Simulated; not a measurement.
**Relaxing vanadium (hcp)**

Level of theory: DFT, PBEsol, plane waves (420 eV) with PAW, scalar-relativistic. (PAW data from PBE, frozen cores regenerated.)

k-point mesh 13×13×7, Fermi-Dirac smearing 0.1 eV, no spin polarisation. Cell and atoms relax.

Starting structure:

```yaml
crystal:
  lattice:
    - [2.6940739632, 0.0, 0.0]
    - [-1.3470369816, 2.3331364918, 0.0]
    - [0.0, 0.0, 4.3994227819]
  atoms:
    - { symbol: V, position: [0.3333333333, 0.6666666667, 0.25] }
    - { symbol: V, position: [0.6666666667, 0.3333333333, 0.75] }
hamiltonian:
  xc: pbesol
  pseudopotentials:
    kind: paw
    paw:
      V: "pseudopotentials/V.paw"
basis:
  ecutwfc: 420
  fft_grid_basis: typed
kpoints:
  mp_grid: { grid: [13, 13, 7], shift: [0, 0, 0] }
magnetization:
  spin_polarized: false
scf:
  occupations: { method: fermi_dirac, width: 0.1 }
relax:
  max_steps: 60
  f_tol: 0.01
  cell: {}
output:
  write_density: true
  write_potential: true
  elf: true
  volumetric_format: npy
```

Problem. What cell does the relaxation end in?

Solution. P6_3/mmc with a = 2.576 Å, c = 4.641 Å (c/a = 1.801); 13.34 Å³ per atom against 13.83 at the start (-3.5 %).

Problem. How much energy does the relaxation gain?

Solution. 42.5 meV per atom.

The PBEsol relaxation behind this (2 atoms in its input) took 11 s of wall time on 2 threads (processor not recorded). The program was a development build.
